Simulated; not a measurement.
The calculation used DFT PBE, scalar-relativistic, plane waves, PAW. All cells share a 420 eV cutoff and Γ-centred k meshes spaced about 0.3 Å⁻¹ or finer (0.25 for metals, 2π included). No spin polarisation.

All energies are static (0 K, no zero-point motion).

Two relaxed structures of Cd3SnS4:

A.

```cif
data_structure
_symmetry_space_group_name_H-M 'I-42m'
_symmetry_Int_Tables_number 121
_cell_length_a 6.0875
_cell_length_b 6.0875
_cell_length_c 12.0983
_cell_angle_alpha 90.000
_cell_angle_beta 90.000
_cell_angle_gamma 90.000
_cell_volume 448.34
loop_
_atom_site_label
_atom_site_type_symbol
_atom_site_symmetry_multiplicity
_atom_site_Wyckoff_symbol
_atom_site_fract_x
_atom_site_fract_y
_atom_site_fract_z
_atom_site_occupancy
Cd1 Cd 4 d 0.50000 0.00000 0.25000 1
Cd2 Cd 2 b 0.50000 0.50000 0.00000 1
Sn1 Sn 2 a 0.00000 0.00000 0.00000 1
S1 S 8 i 0.76615 0.76615 0.36775 1
```

B.

```cif
data_structure
_symmetry_space_group_name_H-M 'I4/mmm'
_symmetry_Int_Tables_number 139
_cell_length_a 5.6035
_cell_length_b 5.6035
_cell_length_c 11.0762
_cell_angle_alpha 90.000
_cell_angle_beta 90.000
_cell_angle_gamma 90.000
_cell_volume 347.78
loop_
_atom_site_label
_atom_site_type_symbol
_atom_site_symmetry_multiplicity
_atom_site_Wyckoff_symbol
_atom_site_fract_x
_atom_site_fract_y
_atom_site_fract_z
_atom_site_occupancy
Cd1 Cd 2 b 0.50000 0.50000 0.00000 1
Cd2 Cd 4 d 0.00000 0.50000 0.25000 1
Sn1 Sn 2 a 0.00000 0.00000 0.00000 1
S1 S 4 c 0.50000 0.00000 0.00000 1
S2 S 4 e 0.00000 0.00000 0.25832 1
```

Question: Which is lower in energy, and by how much?

Answer: A is lower, by 29 meV/atom. A has Cd and Sn ordered on zinc blende sites, space group I-42m (No. 121), 28.0 Å³/atom and a gap of 1.33 eV on its mesh; B has Cd and Sn ordered on rock salt sites, space group I4/mmm (No. 139), 21.7 Å³/atom and no gap. Counting S atoms around Cd and Sn (those within 1.25 times the shortest such distance or 1.15 times the sum of covalent radii), A has Cd 4, Sn 4 and B has Cd 6, Sn 6. The lower one is the more open, so pressure narrows the difference. In A, around Cd on a site of symmetry -4 lie 4 S at 2.58 Å; Sn has 4 S at 2.79 Å; around S lie 3 Cd at 2.57–2.58 Å and 1 Sn at 2.79 Å; 1 more site not described. In B, Cd on a site of symmetry 4/mmm has 6 S at 2.68–2.80 Å; Sn has 6 S at 2.80–2.86 Å; S on a site of symmetry mmm has 4 Cd at 2.77–2.80 Å and 2 Sn at 2.80 Å; 2 more sites not described. Both come from trial cells of a structure search.

For metals, differences of a few meV/atom aren't resolved. Kohn–Sham gaps at this level usually fall short of measured ones. With atoms moved at random, A and B came back.

Wall time of the runs, where recorded: PBE cell relaxation (2 runs, 8 atoms), 4.5 to 5.7 min each on one thread; PBE phonon run, 30 min on 3 threads. They ran on Intel Xeon at 2.5 GHz (Skylake/Cascade Lake). Launch command of the longest: `dft run input.yaml --threads 3 --pin off --max-ram 7680MiB --backend cpu --events-out ev --progress --plain --runs-dir out`. The times give a sense of scale, and aren't a controlled comparison. The hosts were shared, and the program was a development build.
